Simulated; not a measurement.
PbI2 built on the CdI2 prototype, relaxed with r2SCAN+rVV10, was run in a plane-wave code under altered settings. All numbers are computed, without spin polarisation but where a row says otherwise.

```
Pb I
1.0
     4.56408    0.00000    0.00000
    -2.28204    3.95261    0.00000
     0.00000    0.00000    7.04751
Pb I
1 2
Direct
  0.00000 0.00000 0.00000
  0.33333 0.66667 0.26671
  0.66667 0.33333 0.73329
```

The base run's other keys:
```yaml
kpoints:
  mp_grid: { grid: [6, 6, 2] }
hamiltonian:
  xc: hse06
scf:
  occupations: { method: fixed }
  n_extra_bands: 4
```

It takes 17 iterations with 2489 plane waves at 420 eV and 14 k points, and leaves a mean stress of +0.72 GPa. The gap over this mesh is 2.933 eV.

Outcomes, with energy and stress as changes against the base:
```csv
setting,outcome,ΔF (meV/atom),Δ mean stress (GPa),gap on the mesh (eV),iterations
"PBE hybrid, exx coeff 0.15, omega 0.3 1/Å",converged,–,+0.2,2.546,13
"PBE hybrid, exx coeff 0.75, omega 0.3 1/Å",converged,–,-0.8,3.925,24
"PBE hybrid, exx coeff -0.2, omega 0.5 1/Å",refused,–,–,–,–
"PBE hybrid, exx coeff 0.3, omega 0.5 1/Å",converged,–,+0.1,2.600,16
basis.ecutwfc: 250,"converged, warned",+840,0.0,2.964,20
```
A dash marks a value that wasn't obtained or can't be compared. Stress is positive in compression. The base's mesh is coarse for a hybrid, so its own values aren't converged.

- PBE hybrid, exx coeff 0.15, omega 0.3 1/Å. That is 15 % exact exchange, screened with ω = 0.3 1/Å, against HSE06's 25 % screened at 0.208 1/Å. The mean stress moves by +0.2 GPa and the gap on the mesh by -0.387 eV (to 2.546). Totals of different functionals aren't comparable.
- PBE hybrid, exx coeff 0.75, omega 0.3 1/Å. That is 75 % exact exchange, screened with ω = 0.3 1/Å, against HSE06's 25 % screened at 0.208 1/Å. The mean stress moves by -0.8 GPa and the gap on the mesh by +0.991 eV (to 3.925). Totals of different functionals aren't comparable.
- PBE hybrid, exx coeff -0.2, omega 0.5 1/Å. The input is refused before any iteration. Error: invalid value for `hamiltonian.xc.exx.coeff`: must be finite and in (0, 1]; got -0.2
- PBE hybrid, exx coeff 0.3, omega 0.5 1/Å. That is 30 % exact exchange, screened with ω = 0.5 1/Å, against HSE06's 25 % screened at 0.208 1/Å. The mean stress moves by +0.1 GPa and the gap on the mesh by -0.333 eV (to 2.600). Totals of different functionals aren't comparable.
- basis.ecutwfc: 250. 1105 plane waves in place of 2489. The free energy moves by +840 meV an atom, the mean stress by 0.0 GPa and the gap on the mesh by +0.030 eV (to 2.964). The basis is too small: these are errors of the cutoff. Warned: cutoff below recommended.

Spin-orbit coupling is left out; in compounds of Pb, Bi, Tl or Hg it can lower a gap by up to about 1 eV, split its edges or invert the bands.

The stress of a hybrid is loosely converged in these runs.

The meshes of the hybrids are coarse, so their gaps aren't converged to the digits shown.

Run times: 5 of the runs behind this (inputs of 3 atoms) took 38 to 89 s of wall time each (median 72 s), on 4 threads (processor not recorded). Among them: HSE06 single point, 72 s. Launch command: `dft run input.yaml --threads 4 --pin off --max-ram 3686MiB --backend cpu --events-out ev --progress --plain --runs-dir out`. The program was a development build.
